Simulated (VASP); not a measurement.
The system is MnBr2.

```
Mn Br
1.0
     0.00000    3.34348    3.34348
     3.34348    0.00000    3.34348
     3.34348    3.34348    0.00000
Mn Br
1 2
Direct
  0.00000 0.00000 0.00000
  0.25000 0.25000 0.25000
  0.75000 0.75000 0.75000
```

The cell comes from a database or a generator and needn't be the stable form of this composition.

Base run:

| Property | Result |
| --- | --- |
| Program | VASP 6.6.1 |
| Functional | r2SCAN |
| Potentials or basis | VASP PAW PBE potentials, release 64 (Mn_pv, Br) |
| Cutoff | 520 eV |
| k mesh | 5 × 5 × 5 |
| Occupations | gaussian, width 0.05 eV |
| Spin | collinear spin, ferromagnetic start |
| Starting moments | [4.0, 0.0, 0.0] μB |
| Fixed moment | 4 μB |
| Hubbard terms | Mn d U = 2 eV |

Its results: pressure -0.1 GPa; net moment 4.00 μB per cell; site moments Mn +4.23; Br -0.14 μB.

The run is repeated on the same cell with these changes: fixed moment from 4 μB to none; further incar settings from ALGO = Normal; EDIFF = 1e-07; NBANDS = 24 to ALGO = Normal; EDIFF = 1e-06. What comes out?

Pressure 2.6 GPa; net moment 5.00 μB per cell; site moments Mn +4.63; Br +0.06 μB.

Caveats: the PAW data sets were made with another functional, which shifts forces and pressure a little; the total moment is fixed, so each spin has its own Fermi level (some runs).

Cost: of two timed runs behind this (r2SCAN+U single point; inputs of 3 atoms), the shorter took 4.5 min of wall time and the longer 6.1 min, on one MPI rank of Intel Xeon Platinum 8175M (Skylake/Cascade Lake). Launch command: `mpirun -np 1 vasp_std > vasp.out`. The hosts were shared with other jobs, which can slow a run.
